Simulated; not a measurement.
# AgI (wurtzite type): maximally localised Wannier functions, part 2 of 3

Aim: build maximally localised Wannier functions for AgI (wurtzite type) from several sets of trial orbitals, and check spreads and centres, and how well the models interpolate the bands. Plan: PBE, anion s p, 6×6×2; PBE, anion s p, 6×6×4; PBE, anion p, 6×6×2; PBE, metal d and anion p, 6×6×2; PBE, metal d, 6×6×2; r2SCAN, anion s p, 6×6×2; r2SCAN, metal d and anion p, 6×6×2; HSE06, anion s p, 6×6×2; HSE06, anion p, 6×6×2 (level, trial orbitals, Wannier mesh).

Plane waves, PAW; no spin-orbit coupling unless a run is so named. Earlier steps stand in the parts before.

### 4 PBE, anion p, 6×6×2

input.yaml

```yaml
crystal:
  lattice:
    - [4.6508717364, 0.0, 0.0]
    - [-2.3254358682, 4.0277730735, 0.0]
    - [0.0, 0.0, 7.5992966317]
  atoms:
    - { symbol: Ag, position: [0.3333333333, 0.6666666667, 4.8555e-06] }
    - { symbol: Ag, position: [0.6666666667, 0.3333333333, 0.5000048555] }
    - { symbol: I, position: [0.3333333333, 0.6666666667, 0.3749951445] }
    - { symbol: I, position: [0.6666666667, 0.3333333333, 0.8749951445] }
kpoints:
  mp_grid: { grid: [6, 6, 4] }
  band_path:
    path:
      - [[0.0, 0.0, 0.0], [0.5, -1.61796993498e-19, -4.821518789588e-19], [0.3333333333333, 0.3333333333333, -3.214345859702e-19], [0.0, 0.0, 0.0], [-1.188582332449e-35, 1.209370924396e-35, 0.5], [0.5, -1.166706076323e-19, 0.5], [0.3333333333333, 0.3333333333333, 0.5], [-1.188582332449e-35, 1.209370924396e-35, 0.5]]
      - [[0.5, -1.166706076323e-19, 0.5], [0.5, -1.61796993498e-19, -4.821518789588e-19]]
      - [[0.3333333333333, 0.3333333333333, 0.5], [0.3333333333333, 0.3333333333333, -3.214345859702e-19]]
    npoints: 10
hamiltonian:
  xc: pbe
scf:
  occupations: { method: fixed }
  n_extra_bands: 6
output:
  forces: false
  stress: false
  eigenvalues: true
  wannier:
    kmesh: [6, 6, 2]
    projections: [{ species: I, l: p, shell: 5 }]
    minimise: true
    write_hr: true
    conv_tol: 1.0e-08
    max_iter: 3000
  write_density: true
  write_potential: true
  elf: true
  volumetric_format: npy
```

Run with:

```sh
$ dft run input.yaml --threads 4 --pin off --max-ram 3686MiB --backend cpu --events-out ev --progress --plain --runs-dir out
```

Log:

```text
Warning: RAYON_NUM_THREADS=4 ignored (pool sized by the plan → 4); use --threads N
scf.n_extra_bands = 6 over 36 filled bands (N_el = 72.0): the run solves 42 bands
Engine: dft, aarch64-unknown-linux-gnu
Pseudopotentials: kind: paw
Pseudopotential: Ag, paw, valence charge 19, recommended cutoff 420 eV (normal), Ag.paw
Pseudopotential: I, paw, valence charge 17, recommended cutoff 420 eV (normal), I.paw
Functional definition: PBE
  parameter kappa = 0.804
  parameter beta = 0.06672455060314922
  exchange = pbe_x(kappa = kappa, mu = beta*pi^2/3)
  correlation = pbe_c(beta = beta)
Crystal: 4 atoms, lattice volume = 142.355 Å³
Basis set: ecut = 420 eV, 2779 PW (Γ)
Bands: 42, of which v1, the nominal top of the filled ones, is band 36 counted from 1 (35 counted from 0)
Symmetry: 12 space group operations
Space group: P63mc (ITA 186), of the structure as read, at distance tolerance 5.2e-5 Å
k-points: 21 of 144 (time reversal used)
Non-local potential: Ag, projectors of the file, l = 0: 3, l = 1: 2, l = 2: 2, l = 3: 1
Non-local potential: I, projectors of the file, l = 0: 2, l = 1: 2, l = 2: 2, l = 3: 2
PAW form: soft (Blöchl's): semilocal exchange-correlation on the pseudo side does not see the compensation charge
PAW one-centre angular grid: Ag, 590 points (default); XC on 64 Gauss nodes
PAW one-centre angular grid: I, 590 points (default); XC on 64 Gauss nodes
Initial density: superposition of atomic densities (neutral atoms: chi_scale 0, normalization atom), corrected by the library's trained network
Initial wavefunctions: pseudopotential atomic-orbital guess
Functional: x = pbe(κ = 0.804, μ = 0.2195149727645171), c = pbe(β = 0.06672455060314922)
SCF iter   1: F=—  HF=-30208.003228 eV  |F-HF|=—  |Δ(HF+E_count)|=         —  Δρ=9.31e-4  dr2=2.25e-3  ethr=1.77e-3  ⟨swp⟩=5.2  Hψ=2960  notcnv=0  defer=81
preconditioner: auto → Resta (q_TF=auto, 2.435 Å⁻¹)  ε∞=5.4  [insulator: Δε(μ)=1.361 eV  Ē_g=8.893 eV  n_scr=34 (ndim 8)  ℏωp=18.7 eV  f_vac=0.231  ε∞_Penn≈5.4]
SCF iter   2: F=—  HF=-30208.004063 eV  |F-HF|=—  |Δ(HF+E_count)|=   8.35e-4  Δρ=6.15e-4  dr2=9.04e-4  ethr=3.12e-6  ⟨swp⟩=3.0  Hψ=1644  notcnv=0  defer=84
SCF iter   3: F=—  HF=-30208.004127 eV  |F-HF|=—  |Δ(HF+E_count)|=   6.40e-5  Δρ=4.31e-4  dr2=2.24e-4  ethr=1.26e-6  ⟨swp⟩=2.0  Hψ=1605  notcnv=0  defer=84
SCF iter   4: F=—  HF=-30208.004107 eV  |F-HF|=—  |Δ(HF+E_count)|=   1.94e-5  Δρ=1.25e-4  dr2=2.13e-5  ethr=3.11e-7  ⟨swp⟩=2.0  Hψ=1185  notcnv=0  defer=84
SCF iter   5: F=—  HF=-30208.004145 eV  |F-HF|=—  |Δ(HF+E_count)|=   3.77e-5  Δρ=4.68e-5  dr2=4.92e-6  ethr=2.96e-8  ⟨swp⟩=2.1  Hψ=1172  notcnv=0  defer=83
SCF iter   6: F=—  HF=-30208.004153 eV  |F-HF|=—  |Δ(HF+E_count)|=   8.33e-6  Δρ=1.28e-5  dr2=3.06e-7  ethr=6.83e-9  ⟨swp⟩=2.0  Hψ=1227  notcnv=0  defer=83
SCF iter   7: F=-30208.004154 eV  HF=-30208.004154 eV  |F-HF|=3.85e-8  |Δ(HF+E_count)|=   5.25e-7  Δρ=7.61e-6  dr2=9.36e-8  ethr=1.39e-10  ⟨swp⟩=11.6  Hψ=3662  notcnv=0
SCF 1 converged in 7 iterations: F = -30208.004154 eV  dr2 = 9.36e-8
NSCF: frozen V_eff on 93 k-points
NSCF: frozen V_eff on 17 k-points
the Wannier pass solved 17 of the 72 points of its mesh, and has the states at the others by symmetry: states obtained by the crystal's operations at points that were solved too leave a residual of 3.88e-13 eV (read by the count's bands and the next), within 6.67e-6 eV
SCF converged after 7 iterations
Free energy (F): -30208.004154 eV
Harris-Foulkes:  -30208.004154 eV  (|F-HF|=3.85e-8)
Internal energy: -30208.004154 eV  (E = F + TS)
E sigma→0 (E₀):  -30208.004154 eV
Fermi energy:    6.247782 eV
--- Per-component energies (eV) ---
  E_band       = -1588.870486
  E_kinetic    = 1433.089013
  E_local      = -11210.137960  (includes V_loc(G=0)·N_el)
  E_nonlocal   = -15.984251
  E_hartree    = 5295.798316
  E_xc         = -622.579877
  E_vxc        = -722.475795  (∫ρ·V_xc dr)
  E_paw        = -17442.238259  (= ΣΔE_a)
  E_vpaw       = -1664.988020  (= ΣTr[D̂ρ^β])
  E_aug_tail   = 0.000573  (compensation charges beyond the density's cutoff)
  E_ewald      = -7645.951709
  E_smearing   = -0.000000  (= −TS)
  E_closure    = -0.000000  (closes the sum)
  Σ components = -30208.004154   (vs F -30208.004154, Δ=0.00e0)
--- Band table (eV; the first three rows and the last of 21) ---
  k-point 0: bands = ["-84.1562", "-84.1562", "-47.6736", "-47.6735", "-47.6735", "-47.6735", "-47.6735", "-47.6735", "-38.4402", "-38.4400", "-38.4391", "-38.4391", "-38.4391", "-38.4391", "-38.4367", "-38.4367", "-38.4366", "-38.4366", "-6.3546", "-6.0913", "2.2717", "2.2735", "2.2735", "2.3529", "2.4071", "2.4071", "3.2998", "3.2998", "3.3856", "3.3856", "3.4743", "5.5834", "5.5834", "6.1868", "6.2478", "6.2478", "7.6148", "8.9022", "12.0711", "12.0711", "12.2350", "12.9516"]
  k-point 1: bands = ["-84.1562", "-84.1562", "-47.6736", "-47.6735", "-47.6735", "-47.6735", "-47.6735", "-47.6735", "-38.4402", "-38.4401", "-38.4391", "-38.4391", "-38.4391", "-38.4391", "-38.4367", "-38.4367", "-38.4366", "-38.4366", "-6.3175", "-6.1313", "2.2392", "2.2614", "2.2886", "2.2886", "2.3824", "2.3824", "3.3157", "3.3157", "3.3770", "3.3770", "3.8440", "5.5713", "5.6763", "5.6763", "6.1455", "6.1455", "8.2494", "8.9472", "11.8682", "12.1365", "12.1365", "12.7351"]
  k-point 2: bands = ["-84.1562", "-84.1562", "-47.6735", "-47.6735", "-47.6735", "-47.6735", "-47.6735", "-47.6735", "-38.4401", "-38.4401", "-38.4391", "-38.4391", "-38.4391", "-38.4391", "-38.4366", "-38.4366", "-38.4366", "-38.4366", "-6.2258", "-6.2258", "2.2016", "2.2016", "2.3308", "2.3308", "2.3308", "2.3308", "3.3500", "3.3500", "3.3500", "3.3500", "4.6449", "4.6449", "5.9063", "5.9063", "5.9063", "5.9063", "8.8919", "8.8919", "11.8977", "11.8977", "12.3693", "12.3693"]
  k-point 20: bands = ["-84.1562", "-84.1562", "-47.6736", "-47.6736", "-47.6736", "-47.6736", "-47.6735", "-47.6735", "-38.4401", "-38.4401", "-38.4393", "-38.4393", "-38.4391", "-38.4391", "-38.4366", "-38.4366", "-38.4366", "-38.4366", "-6.0263", "-6.0263", "2.2709", "2.2709", "2.4331", "2.4331", "2.6698", "2.6698", "3.2927", "3.2927", "3.5129", "3.5129", "3.6259", "3.6259", "4.4466", "4.4466", "5.1946", "5.1946", "10.1740", "10.1740", "11.9984", "11.9984", "12.1423", "12.1423"]
Wannier search: line search 1 of at most 3000: gauge-dependent spread (as the search counts it) 0.7406471 Å², largest recent change 1.2e-1 Å² and fall left 3.5e-4 Å² against conv_tol 1.0e-8 Å², 0 stops escaped
```

Run time: 13 s. Hardware: 4 threads of Arm Neoverse V1, shared host; peak memory 0.62 GiB.

wannier.win, as written (k points left out):

```
! dft wannier90 interface
! projections by site (counted from 0) and shell: 2 5P, 3 5P
! states of the run's bands (counted from 1): combinations of 21-36
! their least projectability: 0.7729
num_bands = 6
num_wann  = 6
num_iter  = 2000
conv_tol = 1e-8
conv_window = 5
guiding_centres = true
shell_list = 2 1
write_hr = true

begin unit_cell_cart
Ang
  4.650871736419951  0.0  0.0
  -2.3254358682099756  4.027773073482722  0.0
  0.0  0.0  7.5992966317
end unit_cell_cart

begin atoms_frac
Ag  0.3333333333333333  0.6666666666666666  4.8555e-6
Ag  0.6666666666666666  0.3333333333333333  0.5000048555
I  0.3333333333333333  0.6666666666666666  0.3749951445
I  0.6666666666666666  0.3333333333333333  0.8749951445
end atoms_frac

mp_grid = 6 6 2
```

wannier.win names the bands that the functions span: combinations of 21-36 (counted from 1; 36 are filled). Combinations are drawn from entangled bands, so such a model needn't follow any one band.

The head of wannier.spreads.toml:

```toml
omega_i_ang2 = 26.739402873405822
omega_d_ang2 = 0.03213102446597657
omega_od_ang2 = 0.6994151912648543
omega_total_ang2 = 27.470949089136653
least_projectability = 0.7728732272856689
b_vectors_match_mmn = true
n_iter = 24
converged = true
rejected_fitted_steps = 0
```

The functions (centres in Å, on-site energies from the top of the filled bands):

| n | x | y | z | spread (Å²) | on-site (eV) | nearest atoms | distance (Å) |
| --- | --- | --- | --- | --- | --- | --- | --- |
| 1 | -0.058 | 2.652 | 2.643 | 4.242 | -2.094 | I3 | 0.22 |
| 2 | 0.168 | 2.470 | 3.016 | 4.747 | -2.021 | I3 | 0.32 |
| 3 | -0.102 | 2.939 | 3.016 | 4.747 | -2.021 | I3 | 0.32 |
| 4 | 2.383 | 1.376 | 6.443 | 4.242 | -2.094 | I4 | 0.22 |
| 5 | 2.157 | 1.558 | 6.815 | 4.747 | -2.021 | I4 | 0.32 |
| 6 | 2.428 | 1.089 | 6.815 | 4.747 | -2.021 | I4 | 0.32 |

The largest hoppings ⟨m, 0|H|n, R⟩, one of each Hermitian pair (signs follow the phases of the functions):

| m | n | R | distance (Å) | t (eV) |
| --- | --- | --- | --- | --- |
| 2 | 2 | 1 0 0 | 4.65 | 0.488 |
| 6 | 6 | 1 1 0 | 4.65 | 0.488 |
| 5 | 5 | 1 0 0 | 4.65 | 0.488 |
| 3 | 3 | 1 1 0 | 4.65 | 0.488 |
| 3 | 4 | 0 1 0 | 4.22 | 0.463 |
| 2 | 4 | 0 0 0 | 4.22 | 0.463 |
| 5 | 6 | 0 1 0 | 4.11 | -0.412 |
| 3 | 2 | 0 1 0 | 4.11 | -0.412 |
| 4 | 1 | 1 0 0 | 4.58 | 0.355 |
| 1 | 4 | 0 0 0 | 4.69 | 0.285 |
| 1 | 4 | 0 1 0 | 4.69 | 0.285 |
| 3 | 3 | 0 1 0 | 4.65 | 0.253 |
| 5 | 5 | 0 1 0 | 4.65 | 0.253 |
| 6 | 6 | 0 1 0 | 4.65 | 0.253 |

Interpolated bands at the corners of the path, eV from the top of the filled bands:

| point | e1 | e2 | e3 | e4 | e5 | e6 |
| --- | --- | --- | --- | --- | --- | --- |
| Γ | -3.89 | -0.76 | -0.76 | -0.14 | -0.08 | -0.08 |
| M | -3.95 | -3.57 | -2.65 | -1.80 | -1.34 | -0.76 |
| K | -3.58 | -3.58 | -3.12 | -1.77 | -1.77 | -1.43 |
| Γ | -3.89 | -0.76 | -0.76 | -0.14 | -0.08 | -0.08 |
| A | -2.52 | -2.52 | -0.43 | -0.43 | -0.43 | -0.43 |
| L | -4.08 | -4.08 | -1.42 | -1.42 | -1.28 | -1.28 |
| H | -3.93 | -3.93 | -2.20 | -2.20 | -1.29 | -1.29 |
| A | -2.52 | -2.52 | -0.43 | -0.43 | -0.43 | -0.43 |
| L | -4.08 | -4.08 | -1.42 | -1.42 | -1.28 | -1.28 |
| M | -3.95 | -3.57 | -2.65 | -1.80 | -1.34 | -0.76 |
| H | -3.93 | -3.93 | -2.20 | -2.20 | -1.29 | -1.29 |
| K | -3.58 | -3.58 | -3.12 | -1.77 | -1.77 | -1.43 |

Along the path each interpolated band stays within 0.43, 0.52, 0.40, 0.40, 0.36, 0.29 eV of the nearest computed level, from the lowest band up.

### 5 PBE, metal d and anion p, 6×6×2

input.yaml: that of step 4 with these lines changed.

```diff
@@ -29,3 +29,3 @@
     kmesh: [6, 6, 2]
-    projections: [{ species: I, l: p, shell: 5 }]
+    projections: [{ species: Ag, l: d, shell: 4 }, { species: I, l: p, shell: 5 }]
     minimise: true
@@ -34,5 +34 @@
     max_iter: 3000
-  write_density: true
-  write_potential: true
-  elf: true
-  volumetric_format: npy
```

Run with:

```sh
$ dft run input.yaml --threads 4 --pin off --max-ram 3686MiB --backend cpu --events-out ev --progress --plain --runs-dir out
```

Log, cut to the lines that bear on the results:

```text
Warning: RAYON_NUM_THREADS=4 ignored (pool sized by the plan → 4); use --threads N
scf.n_extra_bands = 6 over 36 filled bands (N_el = 72.0): the run solves 42 bands
[...]
Pseudopotentials: kind: paw
Pseudopotential: Ag, paw, valence charge 19, recommended cutoff 420 eV (normal), Ag.paw
Pseudopotential: I, paw, valence charge 17, recommended cutoff 420 eV (normal), I.paw
Functional definition: PBE
[...]
Crystal: 4 atoms, lattice volume = 142.355 Å³
[...]
SCF converged after 7 iterations
Free energy (F): -30208.004154 eV
[...]
E sigma→0 (E₀):  -30208.004154 eV
Fermi energy:    6.247782 eV
[...]
--- Band table (eV; the first three rows and the last of 21) ---
[...]
Wannier search: line search 1 of at most 3000: gauge-dependent spread (as the search counts it) 0.7841105 Å², largest recent change 1.4e-1 Å² and fall left 5.9e-5 Å² against conv_tol 1.0e-8 Å², 0 stops escaped
```

Wall time 13 s (4 threads of Arm Neoverse V1, shared host); peak memory 0.58 GiB.

wannier.win names the bands that the functions span: 21-36 (counted from 1; 36 are filled).

The head of wannier.spreads.toml:

```toml
omega_i_ang2 = 21.778132524561215
omega_d_ang2 = 0.009550754530592601
omega_od_ang2 = 0.77362125081649
omega_total_ang2 = 22.5613045299083
least_projectability = 0.8970365352415618
b_vectors_match_mmn = true
n_iter = 90
converged = true
rejected_fitted_steps = 0
```

The functions (centres in Å, on-site energies from the top of the filled bands):

| n | x | y | z | spread (Å²) | on-site (eV) | nearest atoms | distance (Å) |
| --- | --- | --- | --- | --- | --- | --- | --- |
| 1 | 0.009 | 2.680 | -0.027 | 0.799 | -2.765 | Ag1 | 0.03 |
| 2 | -0.011 | 2.677 | 0.022 | 0.776 | -2.837 | Ag1 | 0.03 |
| 3 | 0.002 | 2.698 | 0.022 | 0.776 | -2.837 | Ag1 | 0.03 |
| 4 | 0.016 | 2.665 | -0.011 | 0.798 | -2.808 | Ag1 | 0.03 |
| 5 | -0.016 | 2.705 | -0.012 | 0.797 | -2.810 | Ag1 | 0.03 |
| 6 | 2.317 | 1.348 | 3.773 | 0.799 | -2.764 | Ag2 | 0.03 |
| 7 | 2.336 | 1.351 | 3.822 | 0.776 | -2.838 | Ag2 | 0.03 |
| 8 | 2.324 | 1.330 | 3.822 | 0.776 | -2.838 | Ag2 | 0.03 |
| 9 | 2.338 | 1.364 | 3.788 | 0.798 | -2.809 | Ag2 | 0.03 |
| 10 | 2.312 | 1.321 | 3.788 | 0.798 | -2.809 | Ag2 | 0.03 |
| 11 | 0.013 | 2.678 | 2.698 | 2.373 | -2.562 | I3 | 0.15 |
| 12 | -0.068 | 2.587 | 2.927 | 2.480 | -2.559 | I3 | 0.14 |
| 13 | 0.053 | 2.792 | 2.927 | 2.480 | -2.559 | I3 | 0.14 |
| 14 | 2.339 | 1.350 | 6.498 | 2.373 | -2.562 | I4 | 0.15 |
| 15 | 2.258 | 1.441 | 6.727 | 2.480 | -2.559 | I4 | 0.14 |
| 16 | 2.378 | 1.235 | 6.727 | 2.480 | -2.559 | I4 | 0.14 |

The largest hoppings ⟨m, 0|H|n, R⟩, one of each Hermitian pair (signs follow the phases of the functions):

| m | n | R | distance (Å) | t (eV) |
| --- | --- | --- | --- | --- |
| 1 | 11 | 0 0 0 | 2.73 | 0.861 |
| 6 | 14 | 0 0 0 | 2.73 | 0.852 |
| 10 | 12 | 1 0 0 | 2.74 | 0.591 |
| 13 | 9 | 0 1 0 | 2.74 | 0.590 |
| 7 | 12 | 1 0 0 | 2.72 | -0.485 |
| 13 | 8 | 0 1 0 | 2.72 | -0.484 |
| 9 | 13 | 0 0 0 | 2.83 | 0.447 |
| 10 | 12 | 0 0 0 | 2.83 | 0.444 |

Interpolated bands at the corners of the path, eV from the top of the filled bands (the lowest 8 left out):

| point | e9 | e10 | e11 | e12 | e13 | e14 | e15 | e16 |
| --- | --- | --- | --- | --- | --- | --- | --- | --- |
| Γ | -2.86 | -2.86 | -2.77 | -0.66 | -0.66 | -0.06 | 0.00 | 0.00 |
| M | -2.84 | -2.82 | -2.60 | -2.48 | -2.06 | -1.66 | -0.96 | -0.67 |
| K | -2.95 | -2.94 | -2.48 | -2.48 | -2.39 | -1.42 | -1.42 | -1.23 |
| Γ | -2.86 | -2.86 | -2.77 | -0.66 | -0.66 | -0.06 | 0.00 | 0.00 |
| A | -2.90 | -2.90 | -1.60 | -1.60 | -0.34 | -0.34 | -0.34 | -0.34 |
| L | -2.78 | -2.78 | -2.66 | -2.66 | -1.16 | -1.16 | -1.15 | -1.15 |
| H | -2.73 | -2.73 | -2.62 | -2.62 | -1.80 | -1.80 | -1.05 | -1.05 |
| A | -2.90 | -2.90 | -1.60 | -1.60 | -0.34 | -0.34 | -0.34 | -0.34 |
| L | -2.78 | -2.78 | -2.66 | -2.66 | -1.16 | -1.16 | -1.15 | -1.15 |
| M | -2.84 | -2.82 | -2.60 | -2.48 | -2.06 | -1.66 | -0.96 | -0.67 |
| H | -2.73 | -2.73 | -2.62 | -2.62 | -1.80 | -1.80 | -1.05 | -1.05 |
| K | -2.95 | -2.94 | -2.48 | -2.48 | -2.39 | -1.42 | -1.42 | -1.23 |

Along the path each interpolated band stays within 0.01, 0.01, 0.00, 0.01, 0.01, 0.01, 0.00, 0.00, 0.01, 0.01, 0.04, 0.10 and so on, 0.10 at most for the rest, eV of the nearest computed level, from the lowest band up.

### 6 PBE, metal d, 6×6×2

input.yaml: that of step 5 with these lines changed.

```diff
@@ -29,3 +29,3 @@
     kmesh: [6, 6, 2]
-    projections: [{ species: Ag, l: d, shell: 4 }, { species: I, l: p, shell: 5 }]
+    projections: [{ species: Ag, l: d, shell: 4 }]
     minimise: true
```

Run with:

```sh
$ dft run input.yaml --threads 4 --pin off --max-ram 3686MiB --backend cpu --events-out ev --progress --plain --runs-dir out
```

Log, cut to the lines that bear on the results:

```text
Warning: RAYON_NUM_THREADS=4 ignored (pool sized by the plan → 4); use --threads N
scf.n_extra_bands = 6 over 36 filled bands (N_el = 72.0): the run solves 42 bands
[...]
Pseudopotentials: kind: paw
Pseudopotential: Ag, paw, valence charge 19, recommended cutoff 420 eV (normal), Ag.paw
Pseudopotential: I, paw, valence charge 17, recommended cutoff 420 eV (normal), I.paw
Functional definition: PBE
[...]
Crystal: 4 atoms, lattice volume = 142.355 Å³
Basis set: ecut = 420 eV, 2779 PW (Γ)
Bands: 42, of which v1, the nominal top of the filled ones, is band 36 counted from 1 (35 counted from 0)
[...]
SCF converged after 7 iterations
Free energy (F): -30208.004154 eV
[...]
E sigma→0 (E₀):  -30208.004154 eV
Fermi energy:    6.247782 eV
[...]
--- Band table (eV; the first three rows and the last of 21) ---
[...]
Wannier search: line search 1 of at most 3000: gauge-dependent spread (as the search counts it) 0.5692666 Å², largest recent change 4.9e-2 Å² and fall left 6.3e-5 Å² against conv_tol 1.0e-8 Å², 0 stops escaped
WARN: <dir> 204 periodic images of 204 elements of H(R) lie 4.88e-4 to 1.95e-3 Å beyond their element's nearest image, near the 9.77e-4 Å window within which an element is shared among its images; whether they share it moves the interpolated H(k) by 6.0e-2 eV (Frobenius norm, root mean [...]
```

It took 13 s on 4 threads of Arm Neoverse V1, shared host; peak memory 0.58 GiB.

wannier.win names the bands that the functions span: combinations of 21-36 (counted from 1; 36 are filled). Combinations are drawn from entangled bands, so such a model needn't follow any one band.

The head of wannier.spreads.toml:

```toml
omega_i_ang2 = 17.880691507670207
omega_d_ang2 = 0.03957658856977931
omega_od_ang2 = 0.46952817880785647
omega_total_ang2 = 18.389796275047843
least_projectability = 0.8493233537235094
b_vectors_match_mmn = true
n_iter = 32
converged = true
rejected_fitted_steps = 1
```

The functions (centres in Å, on-site energies from the top of the filled bands):

| n | x | y | z | spread (Å²) | on-site (eV) | nearest atoms | distance (Å) |
| --- | --- | --- | --- | --- | --- | --- | --- |
| 1 | 0.128 | 2.613 | -0.030 | 2.029 | -3.282 | Ag1 | 0.15 |
| 2 | 0.005 | 2.671 | -0.009 | 1.554 | -2.963 | Ag1 | 0.02 |
| 3 | -0.006 | 2.698 | -0.009 | 1.554 | -2.963 | Ag1 | 0.02 |
| 4 | 0.001 | 2.832 | -0.030 | 2.028 | -3.282 | Ag1 | 0.15 |
| 5 | -0.127 | 2.612 | -0.030 | 2.031 | -3.282 | Ag1 | 0.15 |
| 6 | 2.453 | 1.415 | 3.770 | 2.030 | -3.282 | Ag2 | 0.15 |
| 7 | 2.326 | 1.358 | 3.790 | 1.554 | -2.963 | Ag2 | 0.02 |
| 8 | 2.325 | 1.329 | 3.790 | 1.554 | -2.963 | Ag2 | 0.02 |
| 9 | 2.326 | 1.196 | 3.769 | 2.027 | -3.282 | Ag2 | 0.15 |
| 10 | 2.198 | 1.415 | 3.770 | 2.030 | -3.282 | Ag2 | 0.15 |

The largest hoppings ⟨m, 0|H|n, R⟩, one of each Hermitian pair (signs follow the phases of the functions):

| m | n | R | distance (Å) | t (eV) |
| --- | --- | --- | --- | --- |
| 6 | 10 | 1 0 0 | 4.40 | 0.152 |
| 1 | 5 | 1 0 0 | 4.40 | -0.151 |
| 4 | 5 | 1 1 0 | 4.40 | -0.150 |
| 10 | 9 | 0 1 0 | 4.40 | 0.148 |
| 6 | 9 | 1 1 0 | 4.40 | 0.147 |
| 4 | 1 | 0 1 0 | 4.40 | 0.146 |
| 1 | 9 | 0 1 0 | 4.61 | -0.122 |
| 5 | 9 | 0 1 0 | 4.61 | 0.122 |

Interpolated bands at the corners of the path, eV from the top of the filled bands (the lowest 2 left out):

| point | e3 | e4 | e5 | e6 | e7 | e8 | e9 | e10 |
| --- | --- | --- | --- | --- | --- | --- | --- | --- |
| Γ | -3.89 | -3.75 | -3.75 | -2.95 | -2.95 | -2.86 | -2.86 | -2.77 |
| M | -3.40 | -3.08 | -2.94 | -2.92 | -2.88 | -2.82 | -2.77 | -2.61 |
| K | -3.45 | -2.97 | -2.97 | -2.97 | -2.94 | -2.85 | -2.50 | -2.50 |
| Γ | -3.89 | -3.75 | -3.75 | -2.95 | -2.95 | -2.86 | -2.86 | -2.77 |
| A | -3.83 | -3.83 | -3.33 | -3.33 | -2.90 | -2.90 | -2.90 | -2.90 |
| L | -3.50 | -3.50 | -2.86 | -2.86 | -2.78 | -2.78 | -2.73 | -2.73 |
| H | -3.45 | -3.45 | -2.95 | -2.95 | -2.77 | -2.77 | -2.64 | -2.64 |
| A | -3.83 | -3.83 | -3.33 | -3.33 | -2.90 | -2.90 | -2.90 | -2.90 |
| L | -3.50 | -3.50 | -2.86 | -2.86 | -2.78 | -2.78 | -2.73 | -2.73 |
| M | -3.40 | -3.08 | -2.94 | -2.92 | -2.88 | -2.82 | -2.77 | -2.61 |
| H | -3.45 | -3.45 | -2.95 | -2.95 | -2.77 | -2.77 | -2.64 | -2.64 |
| K | -3.45 | -2.97 | -2.97 | -2.97 | -2.94 | -2.85 | -2.50 | -2.50 |

Along the path each interpolated band stays within 0.12, 0.14, 0.27, 0.35, 0.49, 0.43, 0.03, 0.09, 0.26, 0.26 eV of the nearest computed level, from the lowest band up.

(Continued in part 3 of 3.)
